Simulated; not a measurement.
Input

```yaml
crystal:
  lattice:
    - [3.1968208798, 0.0, 0.0]
    - [-1.5984104399, 2.7685280933, 0.0]
    - [0.0, 0.0, 10.3982063196]
  atoms:
    - { symbol: Mg, position: [0.0, 0.0, 1.0] }
    - { symbol: Mg, position: [1.0, 0.0, 0.5] }
    - { symbol: Mg, position: [0.3333333333, 0.6666666667, 0.25] }
    - { symbol: Mg, position: [0.6666666667, 0.3333333333, 0.75] }
hamiltonian:
  xc: pbe
  pseudopotentials:
    kind: paw
    paw:
      Mg: "pseudopotentials/Mg.paw"
basis:
  ecutwfc: 420
  fft_grid_basis: typed
kpoints:
  mp_grid: { grid: [15, 15, 4], shift: [0, 0, 0] }
magnetization:
  spin_polarized: false
scf:
  occupations: { method: fermi_dirac, width: 0.1 }
```

Terminal output

```
Engine: dft, x86_64-unknown-linux-gnu
Pseudopotentials: kind: paw
Pseudopotential: Mg, paw, valence charge 10, recommended cutoff 420 eV (normal) 
Functional definition: PBE
  parameter kappa = 0.804
  parameter beta = 0.06672455060314922
  exchange = pbe_x(kappa = kappa, mu = beta*pi^2/3)
  correlation = pbe_c(beta = beta)
Crystal: 4 atoms, lattice volume = 92.029 Å³
Basis set: ecut = 420 eV, 1811 PW (Γ)
Bands: 24, of which v1, the nominal top of the filled ones, is band 20 counted from 1 (19 counted from 0)
Symmetry: 24 space group operations
Space group: P63/mmc (ITA 194), of the structure as read, at distance tolerance 4.5e-5 Å
k-points: 81 of 900
Non-local potential: Mg, projectors of the file, l = 0: 3, l = 1: 2, l = 2: 1
PAW form: soft (Blöchl's): semilocal exchange-correlation on the pseudo side does not see the compensation charge
PAW one-centre angular grid: Mg, 110 points (default); XC on 64 Gauss nodes
Initial density: superposition of atomic densities (neutral atoms: chi_scale 0, normalization atom), corrected by the library's trained network
Initial wavefunctions: pseudopotential atomic-orbital guess
Functional: x = pbe(κ = 0.804, μ = 0.2195149727645171), c = pbe(β = 0.06672455060314922)
SCF iter   1: F=—  HF=-7695.214385 eV  |F-HF|=—  |Δ(HF+E_count)|=         —  Δρ=8.09e-4  dr2=6.99e-4  ethr=1.77e-3  ⟨swp⟩=5.7  Hψ=8677  notcnv=0
SCF iter   2: F=—  HF=-7695.214184 eV  |F-HF|=—  |Δ(HF+E_count)|=   2.01e-4  Δρ=5.54e-4  dr2=3.46e-4  ethr=1.75e-6  ⟨swp⟩=1.8  Hψ=3030  notcnv=0
SCF iter   3: F=—  HF=-7695.214213 eV  |F-HF|=—  |Δ(HF+E_count)|=   2.86e-5  Δρ=1.46e-4  dr2=1.50e-5  ethr=8.66e-7  ⟨swp⟩=1.6  Hψ=2060  notcnv=0
SCF iter   4: F=—  HF=-7695.214203 eV  |F-HF|=—  |Δ(HF+E_count)|=   1.02e-5  Δρ=5.97e-5  dr2=2.09e-6  ethr=3.76e-8  ⟨swp⟩=2.0  Hψ=3100  notcnv=0
SCF iter   5: F=—  HF=-7695.214203 eV  |F-HF|=—  |Δ(HF+E_count)|=   2.72e-8  Δρ=2.17e-5  dr2=1.60e-7  ethr=5.23e-9  ⟨swp⟩=2.0  Hψ=3463  notcnv=0
SCF iter   6: F=-7695.214203 eV  HF=-7695.214203 eV  |F-HF|=4.54e-9  |Δ(HF+E_count)|=   1.94e-7  Δρ=3.15e-6  dr2=8.59e-9  ethr=2.50e-10  ⟨swp⟩=2.0  Hψ=3907  notcnv=0
SCF 1 converged in 6 iterations: F = -7695.214203 eV  dr2 = 8.59e-9
SCF converged after 6 iterations
Free energy (F): -7695.214203 eV
Harris-Foulkes:  -7695.214203 eV  (|F-HF|=4.54e-9)
Internal energy: -7695.154965 eV  (E = F + TS)
E sigma→0 (E₀):  -7695.184584 eV
Entropy (-TS):   -0.059237 eV (-14.809 meV/atom)
Fermi energy:    5.629728 eV
--- Per-component energies (eV) ---
  E_band       = -1430.528569
  E_kinetic    = 299.300422
  E_local      = -6485.099346  (includes V_loc(G=0)·N_el)
  E_nonlocal   = 382.835362
  E_hartree    = 2316.104228
  E_xc         = -113.607261
  E_vxc        = -146.554428  (∫ρ·V_xc dr)
  E_paw        = -1170.157583  (= ΣΔE_a)
  E_vpaw       = -113.221672  (= ΣTr[D̂ρ^β])
  E_aug_tail   = -0.000015  (compensation charges beyond the density's cutoff)
  E_ewald      = -2924.530772
  E_smearing   = -0.059237  (= −TS)
  E_closure    = 0.000000  (closes the sum)
  Σ components = -7695.214203   (vs F -7695.214203, Δ=0.00e0)
```

Command:

```sh
dft run input.yaml --threads 1 --pin off --max-ram 3584MiB --backend cpu --events-out ev --progress --plain --runs-dir out
```

On 1 thread of Intel(R) Xeon(R) Platinum 8259CL CPU @ 2.50GHz (Skylake/Cascade Lake) (shared host) this took about 7.6 s of wall time and 7.6 s of CPU time.
